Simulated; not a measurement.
All numbers below come from an electronic-structure code, DFT PBE, scalar-relativistic, plane waves, PAW. All cells share a 420 eV cutoff and Γ-centred k meshes spaced at most about 0.3 Å⁻¹ (about 0.25 or finer for metals, 2π included). No spin polarisation.

Each guess is relaxed in cell and atoms at zero pressure, on a coarse mesh first where it starts far from rest and then on a converged one. The steps can't lower the symmetry of the start, but it can rise. Energies are static (0 K, no zero-point motion).

Two unrelaxed guesses for MgSi3N:

A.

```yaml
crystal:
  lattice:
    - [3.78321, 0.00000, 0.00000]
    - [0.00000, 3.78321, 0.00000]
    - [0.00000, 0.00000, 4.79270]
  atoms:
    - { symbol: Mg, position: [0.00000, 0.00000, 0.00000] }
    - { symbol: Si, position: [0.00000, 0.50000, 0.50000] }
    - { symbol: Si, position: [0.50000, 0.00000, 0.50000] }
    - { symbol: Si, position: [0.50000, 0.50000, 0.10760] }
    - { symbol: N, position: [0.50000, 0.50000, 0.66500] }
```

B.

```yaml
crystal:
  lattice:
    - [5.03801, 0.00000, 0.00000]
    - [0.00000, 5.03801, 0.00000]
    - [0.00000, 0.00000, 5.03801]
  atoms:
    - { symbol: Mg, position: [0.50000, 0.50000, 0.50000] }
    - { symbol: Si, position: [0.50000, 0.00000, 0.00000] }
    - { symbol: Si, position: [0.00000, 0.50000, 0.00000] }
    - { symbol: Si, position: [0.00000, 0.00000, 0.50000] }
    - { symbol: N, position: [0.00000, 0.00000, 0.00000] }
```

Question: Do they relax into the same structure? If not, which is lower?

Answer: No. A ends lower, by 104 meV/atom. A: P4mm at 13.7 Å³/atom → P4mm at 14.3 Å³/atom; B: Pm-3m at 25.6 Å³/atom → Pm-3m (antiperovskite type) at 14.4 Å³/atom. Counting Mg or Si atoms around N (for each partner element, those within 1.25 times its shortest distance or 1.15 times the sum of covalent radii, where it is the nearest in units of that sum or under 1.3), the end of A has N 1 and the end of B has N 6. The end of A holds Si–Si nets (shortest 2.53 Å); in the end of B the shortest Si–Si distance is 2.94 Å. End of A. Conventional cell: a = 4.198 Å, c = 4.070 Å. Mg has 12 Si at 2.89–3.02 Å and 4 N at 3.20 Å; Si on a site of symmetry 2mm has 2 N at 2.28 Å, 2 Si at 2.53 Å, 4 Mg at 2.89–2.95 Å and 4 Si at 2.97 Å; N has 1 Si at 1.77 Å, 5 Si at 2.28–2.30 Å and 4 Mg at 3.20 Å; 1 more site not described. End of B. Conventional cell: a = 4.159 Å. Around Mg lie 12 Si at 2.94 Å; Si has 2 N at 2.08 Å, 4 Mg at 2.94 Å and 8 Si at 2.94 Å; around N lie 6 Si at 2.08 Å.

Ends held by symmetry can be saddle points. Neither end is the lowest form computed: that has space group Pm (No. 6) and lies 0.54 eV/atom below the better end. Even the lowest of the cells shown lies +0.50 eV/atom against the elements. Some structure types and database cells were kept out of the candidates from the start, so a known form may be missing.
